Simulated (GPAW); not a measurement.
# TiO (P4/mmm) in GPAW: convergence with k mesh

Aim: find how far k mesh must go before the results for TiO settle, at PBE. This setting moves, with any that are tied to it; all else stays.

Program: GPAW 26.7.0. These are calculated values, not measurements. Logs are shortened: lines on timing, memory, paths and dates and some standing lists are left out, and cuts for length are marked. The log counts tension as positive stress, the text compression.

### 1 The structure

The structure is tetragonal, space group P4/mmm (No. 123). The conventional cell has a = 3.009 Å, b = 3.009 Å, c = 3.680 Å, α = 90.00°, β = 90.00°, γ = 90.00°. Ti (site symmetry 4/mmm) has 2 O at 1.84 Å as nearest neighbours. O (site symmetry 4/mmm) is surrounded by 2 Ti at 1.84 Å.

The cell was built by a generator and needn't be a form met in nature.

### 2 With k mesh 2 × 2 × 2

run.py

```python
from ase.dft.bandgap import bandgap
from ase.io import read, write
from ase.units import GPa
from gpaw import GPAW, PW

atoms = read('TiO.xyz')

calc = GPAW(mode=PW(800),
            xc='PBE',
            kpts={'size': (2, 2, 2), 'gamma': True},
            occupations={'name': 'fermi-dirac', 'width': 0.05},
            nbands=19,
            convergence={'density': 1e-05, 'energy': 1e-05},
            maxiter=100,
            txt='gpaw.txt')
atoms.calc = calc
energy = atoms.get_potential_energy()
forces = atoms.get_forces()
stress = atoms.get_stress()
calc.write('gs.gpw')
write('result.traj', atoms)
print(f'Energy: {energy:.6f} eV')
print('Forces (eV/A):')
print(forces.round(4))
print('Stress (GPa):', (stress / GPa).round(3))
print('Fermi level:', round(calc.get_fermi_level(), 4), 'eV')
print(f'Gap: {bandgap(calc)[0]:.4f} eV, direct: {bandgap(calc, direct=True)[0]:.4f} eV')
```

TiO.xyz

```xyz
2
Lattice="3.0093900000 0.0000000000 0.0000000000 0.0000000000 3.0093900000 0.0000000000 0.0000000000 0.0000000000 3.6804200000" Properties=species:S:1:pos:R:3 pbc="T T T"
Ti     0.0000000000      0.0000000000      0.0000000000
O      0.0000000000      0.0000000000      1.8402100000
```

Potentials or basis: GPAW PAW data sets (gpaw-data 1.2.1), pw.

The run is started by

```console
OMP_NUM_THREADS=1 python run.py
```

gpaw.txt:

```text
__  _  _
 | _ |_)|_||  |
 |__||  | ||/\| - 26.7.0

Input parameters:
  mode=PW(ecut=800.0),
  convergence={'density': 1e-05, 'energy': 1e-05},
  kpts=MonkhorstPack(size=(2, 2, 2), gamma=True),
  maxiter=100,
  nbands=19,
  occupations=Occupations(name='fermi-dirac', width=0.05),
  xc=XC(name='PBE')

Diagonalizing LCAO Hamiltonian
Converting LCAO to pw mode
   .------.
  /|      |
 * |      |
 | |      |
 | |      |
 O .------.
 |/      /
 Ti-----*

Atoms  # Å, Bohr magnetons
|   | symbol |        x |        y |        z |    initial magnetic moments |
|---|--------|----------|----------|----------|-----------------------------|
| 0 |     Ti | 0.000000 | 0.000000 | 0.000000 | ( 0.0000,  0.0000,  0.0000) |
| 1 |      O | 0.000000 | 0.000000 | 1.840210 | ( 0.0000,  0.0000,  0.0000) |

Unit cell  # Å
| periodic |        x |        y |        z |  lengths |    angles |
|----------|----------|----------|----------|----------|-----------|
|      yes | 3.009390 | 0.000000 | 0.000000 | 3.009390 | 90.000000 |
|      yes | 0.000000 | 3.009390 | 0.000000 | 3.009390 | 90.000000 |
|      yes | 0.000000 | 0.000000 | 3.680420 | 3.680420 | 90.000000 |

Number of symmetries: 16
Symmetry operations  # r_c * U_cc + t_c -> r_c
|    | kind |            matrix            |
|----|------|------------------------------|
|  0 |  E   |  1, 0, 0,  0, 1, 0,  0, 0, 1 |
|  1 |  σ   |  1, 0, 0,  0, 1, 0,  0, 0,-1 |
|  2 |  σ   |  1, 0, 0,  0,-1, 0,  0, 0, 1 |
|  3 |  C2  |  1, 0, 0,  0,-1, 0,  0, 0,-1 |
|  4 |  σ   |  0, 1, 0,  1, 0, 0,  0, 0, 1 |
|  5 |  C2  |  0, 1, 0,  1, 0, 0,  0, 0,-1 |
|  6 |  C4  |  0, 1, 0, -1, 0, 0,  0, 0, 1 |
|  7 |  S4  |  0, 1, 0, -1, 0, 0,  0, 0,-1 |
|  8 |  C4  |  0,-1, 0,  1, 0, 0,  0, 0, 1 |
|  9 |  S4  |  0,-1, 0,  1, 0, 0,  0, 0,-1 |
| 10 |  σ   |  0,-1, 0, -1, 0, 0,  0, 0, 1 |
| 11 |  C2  |  0,-1, 0, -1, 0, 0,  0, 0,-1 |
| 12 |  σ   | -1, 0, 0,  0, 1, 0,  0, 0, 1 |
| 13 |  C2  | -1, 0, 0,  0, 1, 0,  0, 0,-1 |
| 14 |  C2  | -1, 0, 0,  0,-1, 0,  0, 0, 1 |
| 15 |  i   | -1, 0, 0,  0,-1, 0,  0, 0,-1 |

BZ-sampling:
  Number of BZ points: 8
  Number of IBZ points: 6

  Monkhorst-Pack size: [2, 2, 2]
  Monkhorst-Pack shift: [0.25, 0.25, 0.25]

K-points  # in reciprocal-cell coordinates
|   |                                coordinates |     weight |
|---|--------------------------------------------|------------|
| 0 | (  0.00000000,   0.00000000,   0.00000000) | 0.12500000 |
| 1 | (  0.00000000,   0.00000000,   0.50000000) | 0.12500000 |
| 2 | (  0.50000000,   0.00000000,   0.00000000) | 0.25000000 |
| 3 | (  0.50000000,   0.00000000,   0.50000000) | 0.25000000 |
| 4 | (  0.50000000,   0.50000000,   0.00000000) | 0.12500000 |
| 5 | (  0.50000000,   0.50000000,   0.50000000) | 0.12500000 |

Plane wave coefficients: 1714
Cutoff: 800.0 eV

Spin-components: 1 (collinear spins)
Bands:           19
Projectors:      11
Spin-degeneracy: 2
Datatype:        complex128

Parallelization:
  kpt:    1
  domain: 1
  band:   1

Density:
  Valence electrons: 18.0
  Components: 1
  Grid points: [20 20 25]
  Charge: 0.0  # |e|

Potential:
  Grid points: [20 20 25]

species:
  Ti:
    name:    Titanium
    Z:       22.0
    valence: 12
    core:    10
    charge:  0.0  # [|e|]
    compensation charges:
      type: gauss
      rc: 0.38  # [Å]
      lmax: 2
    cutoffs:
      filter: 2.23  # [Å]
      core: 1.02  # [Å]
    projectors
    | kind |    occ | energy [eV] | rcut [Å] |
    |------|--------|-------------|----------|
    |   3s |  2.000 |     -62.623 |    1.270 |
    |   4s |  2.000 |      -4.466 |    1.270 |
    |   3p |  6.000 |     -38.862 |    1.058 |
    |   4p |  0.000 |      -1.466 |    1.058 |
    |   3d |  2.000 |      -4.258 |    1.058 |
    |    d |        |      22.953 |    1.058 |

    Using partial waves for Ti as LCAO basis

  O:
    name:    Oxygen
    Z:       8.0
    valence: 6
    core:    2
    charge:  0.0  # [|e|]
    compensation charges:
      type: gauss
      rc: 0.21  # [Å]
      lmax: 2
    cutoffs:
      filter: 1.17  # [Å]
      core: 0.83  # [Å]
    projectors
    | kind |    occ | energy [eV] | rcut [Å] |
    |------|--------|-------------|----------|
    |   2s |  2.000 |     -23.961 |    0.688 |
    |   2p |  4.000 |      -9.029 |    0.598 |
    |    s |        |       3.251 |    0.688 |
    |    p |        |      18.182 |    0.598 |
    |    d |        |       0.000 |    0.619 |

    Using partial waves for O as LCAO basis

Reference energy: -25264.866583  # eV

eigensolver:
  PPCG
  Converge bands: occupied
  niter=2

density mixing:
  MSR1-Mixer
  Pratt-step length: 0.05
  Maximum mixing coefficient: 0.75
  Old densities: 10
  SVD Regularization: 0.005
  Good broyden scale: 1.0
  Trust region scale: 1.0
  Backstep threshold: 4.0
  History deletion threshold: 6.0
  Fourier metric: weight=20.0, sigma=0.015

occupation numbers:
  Fermi-Dirac:
    width: 0.0500  # eV

poisson solver:
  ecut: 6400.0  # eV

xc functional:
  name: PBE with 2 nearest neighbor stencil

convergence criteria:
- Maximum integral of absolute [dens]ity change: 1e-05 electrons / valence electron
- Maximum [total energy] change in last 3 cyles: 1e-05 eV / valence electron
- Maximum integral of absolute [eigenst]ate change: 4e-08 eV^2 / valence electron
maximum number of iterations: 100

SCF iterations
|iter     | |      energy | eigst |  dens |
|---------|-|-------------|-------|-------|
|iter:   1| |  -17.490355 | +0.02 |       |
|iter:   2| |  -16.668797 | -2.11 | -0.91 |
|iter:   3| |  -14.986158 | -1.03 | -0.97 |
|iter:   4| |  -14.929194 | -2.37 | -1.46 |
|iter:   5| |  -14.927161 | -2.97 | -1.72 |
|iter:   6| |  -14.925769 | -3.61 | -2.20 |
|iter:   7| |  -14.925873 | -5.29 | -2.90 |
|iter:   8| |  -14.925881c| -6.33 | -3.47 |
|iter:   9| |  -14.925881c| -7.99c| -4.41 |
|iter:  10| |  -14.925881c| -8.21c| -5.08c|

Converged in 10 steps
Energy contributions relative to reference atoms: (reference = -25264.866583)

Energy contributions:
  Kinetic:          16.184507
  Coulomb:         -18.126643
  Zero:              0.269868
  External:          0.000000
  Xc:              -13.237646
  Entropy:          -0.031934
  Spinorbit:         0.000000
  ----------------------------
  Free energy:     -14.941848
  Extrapolated:    -14.925881

dipole moment: (-18.036781, -18.036781, -11.743120)  # |e|*Ang

Fermi level: 3.795
Eigenvalues  # (at kpt = [0.000, 0.000, 0.000])
| band index |      eig [eV] | occ [0-2] |
|------------|---------------|-----------|
|          0 |       -52.854 |     2.000 |
|        ... |               |           |
|          2 |       -28.976 |     2.000 |
|          3 |       -28.976 |     2.000 |
|          4 |       -13.621 |     2.000 |
|          5 |         1.503 |     2.000 |
|          6 |         1.905 |     2.000 |
|          7 |         2.823 |     2.000 |
[... 9 lines left out ...]
|         17 |        19.688 |     0.000 |
|         18 |        19.688 |     0.000 |

No gap
No difference between direct/indirect transitions

Forces  # eV/Ang
|        x |        y |       z |
|----------|----------|---------|
| -0.00000 | -0.00000 | 0.00000 |  # Ti   0
|  0.00000 |  0.00000 | 0.00000 |  # O    1

Stress tensor  # eV/Ang^3
|        x |        y |         z |
|----------|----------|-----------|
| 0.002101 | 0.000000 |  0.000000 |
| 0.000000 | 0.002101 |  0.000000 |
| 0.000000 | 0.000000 | -0.024876 |

# Writing to gs.gpw (mode='')
```

Wall time 4.8 s (1 thread of Arm Neoverse V1, shared host); peak memory 0.14 GiB.

Results:

```
Free energy            : -14.9418 eV
Pressure               : 1.1 GPa
Band gap on the k mesh : none (metal or under the smearing width)
```

### 3 With k mesh 3 × 3 × 3

run.py, as its differences from that of step 2:

```diff
@@ -9,3 +9,3 @@
             xc='PBE',
-            kpts={'size': (2, 2, 2), 'gamma': True},
+            kpts={'size': (3, 3, 3), 'gamma': True},
             occupations={'name': 'fermi-dirac', 'width': 0.05},
```

TiO.xyz is that of step 2.

Potentials or basis: GPAW PAW data sets (gpaw-data 1.2.1), pw.

The run is started by

```console
OMP_NUM_THREADS=1 python run.py
```

Run time: 5 s. Hardware: 1 thread of Arm Neoverse V1, shared host; peak memory 0.14 GiB.

What came out:

| Property | Result |
| --- | --- |
| Free energy | -14.9474 eV |
| Pressure | -0.1 GPa |
| Band gap on the k mesh | none (metal or under the smearing width) |

### 4 With k mesh 4 × 4 × 3

run.py, as its differences from that of step 3:

```diff
@@ -9,3 +9,3 @@
             xc='PBE',
-            kpts={'size': (3, 3, 3), 'gamma': True},
+            kpts={'size': (4, 4, 3), 'gamma': True},
             occupations={'name': 'fermi-dirac', 'width': 0.05},
```

TiO.xyz is that of step 3.

The run is started by

```console
OMP_NUM_THREADS=1 python run.py
```

Run time: 7.7 s. Hardware: 1 thread of Arm Neoverse V1, shared host; peak memory 0.14 GiB.

What came out:

* Free energy: -14.7831 eV
* Pressure: 0.6 GPa
* Band gap on the k mesh: none (metal or under the smearing width)

### 5 With k mesh 5 × 5 × 4

run.py, as its differences from that of step 4:

```diff
@@ -9,3 +9,3 @@
             xc='PBE',
-            kpts={'size': (4, 4, 3), 'gamma': True},
+            kpts={'size': (5, 5, 4), 'gamma': True},
             occupations={'name': 'fermi-dirac', 'width': 0.05},
```

TiO.xyz is that of step 4.

The run is started by

```console
OMP_NUM_THREADS=1 python run.py
```

Wall time 11 s (1 thread of Arm Neoverse V1, shared host); peak memory 0.15 GiB.

The run converged. Its results:

* Free energy: -14.8102 eV
* Pressure: 1.0 GPa
* Band gap on the k mesh: none (metal or under the smearing width)

### 6 With k mesh 6 × 6 × 5

run.py, as its differences from that of step 5:

```diff
@@ -9,3 +9,3 @@
             xc='PBE',
-            kpts={'size': (5, 5, 4), 'gamma': True},
+            kpts={'size': (6, 6, 5), 'gamma': True},
             occupations={'name': 'fermi-dirac', 'width': 0.05},
```

TiO.xyz is that of step 5.

Potentials or basis: GPAW PAW data sets (gpaw-data 1.2.1), pw.

The run is started by

```console
OMP_NUM_THREADS=1 python run.py
```

Run time: 17 s. Hardware: 1 thread of Arm Neoverse V1, shared host; peak memory 0.16 GiB.

It converged, with:

| Quantity | Value |
| --- | --- |
| Free energy | -14.8552 eV |
| Pressure | 0.5 GPa |
| Band gap on the k mesh | none (metal or under the smearing width) |

### 7 With k mesh 7 × 7 × 6

run.py, as its differences from that of step 6:

```diff
@@ -9,3 +9,3 @@
             xc='PBE',
-            kpts={'size': (6, 6, 5), 'gamma': True},
+            kpts={'size': (7, 7, 6), 'gamma': True},
             occupations={'name': 'fermi-dirac', 'width': 0.05},
```

TiO.xyz is that of step 6.

The run is started by

```console
OMP_NUM_THREADS=1 python run.py
```

Wall time 21 s (1 thread of Arm Neoverse V1, shared host); peak memory 0.17 GiB.

Results (log left out):

* Free energy: -14.8538 eV
* Pressure: 0.5 GPa
* Band gap on the k mesh: none (metal or under the smearing width)

### 8 With k mesh 8 × 8 × 7

run.py, as its differences from that of step 7:

```diff
@@ -9,3 +9,3 @@
             xc='PBE',
-            kpts={'size': (7, 7, 6), 'gamma': True},
+            kpts={'size': (8, 8, 7), 'gamma': True},
             occupations={'name': 'fermi-dirac', 'width': 0.05},
```

TiO.xyz is that of step 7.

The run is started by

```console
OMP_NUM_THREADS=1 python run.py
```

It took 30 s on 1 thread of Arm Neoverse V1, shared host; peak memory 0.18 GiB.

It converged, with:

* Free energy: -14.8575 eV
* Pressure: 0.8 GPa
* Band gap on the k mesh: none (metal or under the smearing width)

### 9 With k mesh 10 × 10 × 8

run.py, as its differences from that of step 8:

```diff
@@ -9,3 +9,3 @@
             xc='PBE',
-            kpts={'size': (8, 8, 7), 'gamma': True},
+            kpts={'size': (10, 10, 8), 'gamma': True},
             occupations={'name': 'fermi-dirac', 'width': 0.05},
```

TiO.xyz is that of step 8.

Potentials or basis: GPAW PAW data sets (gpaw-data 1.2.1), pw.

The run is started by

```console
OMP_NUM_THREADS=1 python run.py
```

It took 51 s on 1 thread of Arm Neoverse V1, shared host; peak memory 0.23 GiB.

Results (log left out):

| Property | Result |
| --- | --- |
| Free energy | -14.8662 eV |
| Pressure | 0.6 GPa |
| Band gap on the k mesh | none (metal or under the smearing width) |

### 10 With k mesh 12 × 12 × 10

run.py, as its differences from that of step 9:

```diff
@@ -9,3 +9,3 @@
             xc='PBE',
-            kpts={'size': (10, 10, 8), 'gamma': True},
+            kpts={'size': (12, 12, 10), 'gamma': True},
             occupations={'name': 'fermi-dirac', 'width': 0.05},
```

TiO.xyz is that of step 9.

The run is started by

```console
OMP_NUM_THREADS=1 python run.py
```

It took 80 s on 1 thread of Arm Neoverse V1, shared host; peak memory 0.28 GiB.

Results (log left out):

| Item | Value |
| --- | --- |
| Free energy | -14.8619 eV |
| Pressure | 0.5 GPa |
| Band gap on the k mesh | none (metal or under the smearing width) |

### 11 Result

```csv
k mesh,"energy less the tightest run, at zero smearing (meV/atom)",pressure (GPa),SCF cycles,CPU time (s),peak memory (GiB)
2 × 2 × 2,-35.94,1.10,10,4.8,0.14
3 × 3 × 3,-41.19,-0.09,11,5,0.14
4 × 4 × 3,38.01,0.55,11,7.7,0.14
5 × 5 × 4,27.79,0.99,11,11,0.15
6 × 6 × 5,2.25,0.55,11,17,0.16
7 × 7 × 6,5.54,0.50,11,21,0.17
8 × 8 × 7,3.46,0.77,11,30,0.18
10 × 10 × 8,-2.82,0.61,11,51,0.23
12 × 12 × 10,0.00,0.55,11,80,0.28
```

Against the tightest run, the pressure stays within 0.1 GPa from 10 × 10 × 8 on. Not settled before the last step: the energy (to 1 meV/atom). Meshes of other sizes hit other points, so gaps and Fermi surfaces needn't settle smoothly. The tightest run that finished is the yardstick and may itself not be fully converged.

Caveats: semilocal functionals often make such compounds metallic where correlation or magnetic order opens a gap, which also shifts bond lengths.
